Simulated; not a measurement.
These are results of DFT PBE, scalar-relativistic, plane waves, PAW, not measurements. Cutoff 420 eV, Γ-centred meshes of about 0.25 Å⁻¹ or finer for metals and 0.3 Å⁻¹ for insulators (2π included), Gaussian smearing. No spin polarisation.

Relaxed structures of AlAs4, with energies over the first row. Coordination counts As atoms around Al (those within 1.25 times the shortest such distance or 1.15 times the sum of covalent radii, 1.27 where that leaves under three; a plus sign parts nearer from farther groups).

```tsv
#	form	sites	V (Å³/atom)	coordination	ΔE (meV/atom)
1	P2_1/c	Al 2a; As 4e, 4e	21.8	Al 6	0
2	Ccce	Al 4b; As 16i	23.3	Al 4	40
3	P4/mnc	Al 2a; As 8g	21.0	Al 8	151
```

A further structure, relaxed alike:

```cif
data_structure
_symmetry_space_group_name_H-M 'P-3m1'
_symmetry_Int_Tables_number 164
_cell_length_a 3.8431
_cell_length_b 3.8431
_cell_length_c 20.4022
_cell_angle_alpha 90.000
_cell_angle_beta 90.000
_cell_angle_gamma 120.000
_cell_volume 260.96
loop_
_atom_site_label
_atom_site_type_symbol
_atom_site_symmetry_multiplicity
_atom_site_Wyckoff_symbol
_atom_site_fract_x
_atom_site_fract_y
_atom_site_fract_z
_atom_site_occupancy
Al1 Al 2 d 0.33333 0.66667 0.04289 1
As1 As 2 d 0.66667 0.33333 0.08913 1
As2 As 2 c 0.00000 0.00000 0.26597 1
As3 As 2 d 0.33333 0.66667 0.33050 1
As4 As 2 d 0.66667 0.33333 0.46785 1
```

Question: Where does it fall in the ranking, and at what energy?

Answer: It is the lowest, 42 meV/atom below row 1, with space group P-3m1 (No. 164) and 26.1 Å³/atom. Counting As atoms around Al, this cell has Al 3+1 and row 1 has Al 6. This cell and row 1 both hold As–As nets. Al is surrounded by 3 As at 2.41 Å, 1 As at 2.69 Å and 3 Al at 2.83 Å; As on its first site is surrounded by 3 Al at 2.41 Å and 1 Al at 2.69 Å; around As on its second site lie 3 As at 2.58 Å; As on its third site has 3 As at 2.58 Å; 1 more site not described.

No dispersion correction is applied, so the spacing and binding between layers, chains or molecules are poorly described (P-3m1, Ccce), and this can change margins and order among such cells. With atoms moved at random, the further cell came back. Row 1, row 2 and row 3 had no clear such test and can be saddle points. Some types were kept out of the candidates beforehand, so the set may lack a known form.

Wall time of the runs, where recorded: PBE cell relaxation (4 runs, 10 atoms), 93 s to 17 min each on one thread; PBE phonon run, 17 min on 3 threads. They ran on Arm Neoverse V2. Launch command of the longest: `dft run input.yaml --threads 3 --pin off --max-ram 7680MiB --backend cpu --events-out ev --progress --plain --runs-dir out`. Each time covers all that its run computed. The hosts were shared, so the times are rough. The program was a development build.
